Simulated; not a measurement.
# CsCl: a single-point run

The task is a single-point run on CsCl. The structure is shown as the input types it.

Program: an electronic-structure code. Level of theory: density functional or hybrid calculation with the settings of its input, plane waves (as first typed). These are calculated values, not measurements.

3 further runs of the same task are left out: 1 for a known fault of the program, 2 that didn't finish.

## 1. The system as given

Symmetry: Pm-3m, No. 221, cubic system. Conventional cell: a = 4.141 Å, b = 4.141 Å, c = 4.141 Å, α = 90.00°, β = 90.00°, γ = 90.00°. Cs (site symmetry m-3m) has 8 Cl at 3.59 Å as nearest neighbours. Cl (site symmetry m-3m) has 8 Cs at 3.59 Å as nearest neighbours.

As a file:

```
CELL_PARAMETERS angstrom
4.14068 0.00000 0.00000
0.00000 4.14068 0.00000
0.00000 0.00000 4.14068
ATOMIC_POSITIONS crystal
Cs 0.00000 0.00000 0.00000
Cl 0.50000 0.50000 0.50000
```

## 2. Running it

File input.yaml:

```yaml
crystal:
  lattice:
    - [4.140675878, 0.0, 0.0]
    - [0.0, 4.140675878, 0.0]
    - [0.0, 0.0, 4.140675878]
  atoms:
    - { symbol: Cs, position: [0.0, 0.0, 0.0] }
    - { symbol: Cl, position: [0.5, 0.5, 0.5] }
kpoints:
  mp_grid: { grid: [4, 4, 4] }
hamiltonian:
  xc: pbesol
scf:
  occupations: { method: fixed }
  n_extra_bands: 4
  max_iter: 93
output:
  forces: true
  stress: true
  eigenvalues: true
basis:
  ecutrho_ratio: 2
```

Command:

```bash
dft run input.yaml --threads 4 --pin off --max-ram 3686MiB --backend cpu --events-out ev --progress --plain --runs-dir out
```

What happens when this is run?

The program finished normally, with warnings (cutoff below recommended). Its log warns: «basis.ecutrho_ratio = 2 (ecutrho = 840 eV) is below the records' recommended 1680 eV»

In the input, basis.ecutrho_ratio is 2. The density grid can't hold the products of the orbitals.

To check: delete basis.ecutrho_ratio (the default then holds).

Run times: of two timed runs behind this (inputs of 2 atoms), the shorter took 0.36 s of wall time and the longer 0.41 s, on 4 threads (processor not recorded). For example: PBEsol single point, 0.41 s. The program was a development build.
